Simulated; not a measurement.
# A trial form of Mg2Si3N

Method: DFT PBE, scalar-relativistic, plane waves, PAW. Cutoff 420 eV, Gaussian smearing, Γ-centred meshes. Cell and atoms relax first on a coarse mesh, the cell is then made exact in the group found at 0.06 to 0.08 Å, and last on a converged mesh; the steps can't lower the symmetry of their start. No spin polarisation.

The guess for Mg2Si3N was made by a generator: species swapped into a database cell of Ag3AuS2 (P1, No. 1), with Si on the Ag sites, Mg on the S sites and N on the Au sites. Lengths were set from tabulated atomic sizes, so they are only a guess.

```xyz
6
Lattice="4.2042 0.0000 0.0000 0.6794 4.2702 0.0000 0.4526 0.0625 5.1671" Properties=species:S:1:pos:R:3 pbc="T T T"
Mg    0.0824    0.0492    0.1219
Mg    2.7801    1.9118    2.3059
Si    3.8217    2.3279    0.2250
Si    2.6305    4.2235    1.3871
Si    0.5149    1.2502    3.1134
N     2.1043    3.1808    3.8269
```

Energies over the elements count from the elements' standard structures at the same level (N₂ as a molecule), with no fitted energy shifts.

Task: Which structure results?

Result: The symmetry stays P1 (No. 1). The volume per atom grows by 21.6 %, from 15.5 to 18.8 Å³. The shortest distance goes from 2.09 Å (Mg–N) to 1.77 Å (Si–N). The end is written in a standard setting, so origin, axes and order of atoms can differ from the start's. Conventional cell: a = 4.647 Å, b = 5.128 Å, c = 5.217 Å, α = 90.8°, β = 106.5°, γ = 107.9°. Mg on its first site is surrounded by 1 N at 2.08 Å and 4 Si at 2.69–2.90 Å; around Mg on its second site lie 1 N at 2.10 Å and 3 Si at 2.72–2.74 Å; around Si on its first site lie 1 N at 1.77 Å, 2 Si at 2.38–2.40 Å and 2 Mg at 2.74–2.82 Å; around Si on its second site lie 2 Si at 2.38–2.40 Å and 3 Mg at 2.69–2.79 Å; N is surrounded by 2 Si at 1.77 Å and 2 Mg at 2.08–2.10 Å; 1 more site not described.

Space group P1 (No. 1). a = 4.647 Å, b = 5.128 Å, c = 5.217 Å, α = 90.76°, β = 106.47°, γ = 107.91°
```
atom  site  symmetry       x       y       z
  Mg    1a         1  0.9504  0.9882  0.9312
  Mg    1a         1  0.3421  0.4385  0.6272
  Si    1a         1  0.4108  0.9788  0.4142
  Si    1a         1  0.6058  0.2554  0.0933
  Si    1a         1  0.8952  0.6732  0.3826
   N    1a         1  0.6708  0.7909  0.5514
```

Task: How does it come out in energy, and is it a metal?

Result: The energy over the elements is −0.05 eV/atom and the gap on the 8×6×6 mesh of the 6-atom cell is 0 eV (a metal).

The last run used Gaussian smearing of 0.10 eV. Another cell of the same search, in P-3m1, lies 36 meV/atom lower, so this cell isn't the stable form at this level.

Timing: 6 of the runs behind this (inputs of 6 atoms; 1 unconverged or failed) lasted 35 s to 3.7 min of wall time each (median 80 s), on one thread of Arm Neoverse V2. For example: PBE single point (2 runs), 35 to 39 s each; PBE cell relaxation (3 runs), 55 s to 3.7 min each. Launch command: `dft run input.yaml --threads 1 --pin off --max-ram 2560MiB --backend cpu --events-out ev --progress --plain --runs-dir out`. Each time covers all that its run computed. The hosts were shared, so the times are rough. The program was a development build.
